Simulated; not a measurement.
**An added Mg started as a split pair with an Al atom in zincblende AlP, 65 atoms, charge 0**

All numbers come from an electronic-structure code (PAW, plane waves, no spin–orbit coupling) at the single k point (¼, ¼, ¼) without its symmetry partners. The atoms were relaxed with PBEsol in a fixed cell; other functionals are single points on those atoms unless said otherwise. The valence top and gap of the host come from its small cell on a dense mesh, with the band extrema sought between the mesh points, lined up by the mean potential, PBEsol gap 1.45 eV, HSE06 gap 2.28 eV, r²SCAN gap 1.92 eV.

Cell: a = 10.940 Å, b = 10.940 Å, c = 10.940 Å, α = 90.00°, β = 90.00°, γ = 90.00°.

Nearest atoms after relaxation, from the placed atom (for vacancies from the middle of the vacant sites): P at 2.43 Å, P at 2.58 Å, P at 2.58 Å, Al at 2.76 Å, Al at 2.81 Å, Al at 2.86 Å, Al at 2.86 Å, P at 2.98 Å.

Chemical potentials μ are those of reference phases of the elements at zero temperature by the same functional (the usual solids, diamond for C, grey Sn, and the molecules H2, N2, O2, F2, Cl2, Br2 and S8).

| functional | E(defect) − E(host) − Σ nμ + q·E_VBM (eV) | monopole (eV) | alignment (eV) | formation energy at E_F = VBM (eV) | moment (μB) | wall time, shared host |
| --- | --- | --- | --- | --- | --- | --- |
| PBEsol | 2.52 | 0.00 | 0.00 | 2.52 | 0 (no spin) | 14 s on NVIDIA GB300 (relaxation) |
| HSE06 | 3.17 | 0.00 | 0.00 | 3.17 | 0 (no spin) | 20 s on NVIDIA GB300 |
| r²SCAN | 3.20 | 0.00 | 0.00 | 3.20 | 0 (no spin) | 5.6 s on NVIDIA GB300 |

HSE06 one-electron levels near the gap (the ten most localised at most), from the host's valence top:

| level (eV) | spin | filling | atoms sharing it | element of the atom with most weight |
| --- | --- | --- | --- | --- |
| -0.17 | both | 2.00 | 49.6 | spread |
| -0.16 | both | 2.00 | 47.2 | spread |
| 1.67 | both | 2.00 | 13.7 | Al |

r²SCAN one-electron levels near the gap (the ten most localised at most), from the host's valence top:

```
level (eV)  spin  filling  atoms sharing it  element of the atom with most weight
     -0.15  both     2.00              49.2                                spread
     -0.14  both     2.00              46.9                                spread
      1.53  both     2.00              14.5                                    Al
```

The charge may sit partly in a band of the host, at the cell's one k point and not at the band edge; then the formation energy is too high and the charge correction doesn't apply as it stands.

All elements are taken at their own reference at once; growth conditions shift these energies, within the limits that competing phases set.

One k point and a cell of this size can leave errors of several tenths of an eV in such numbers.
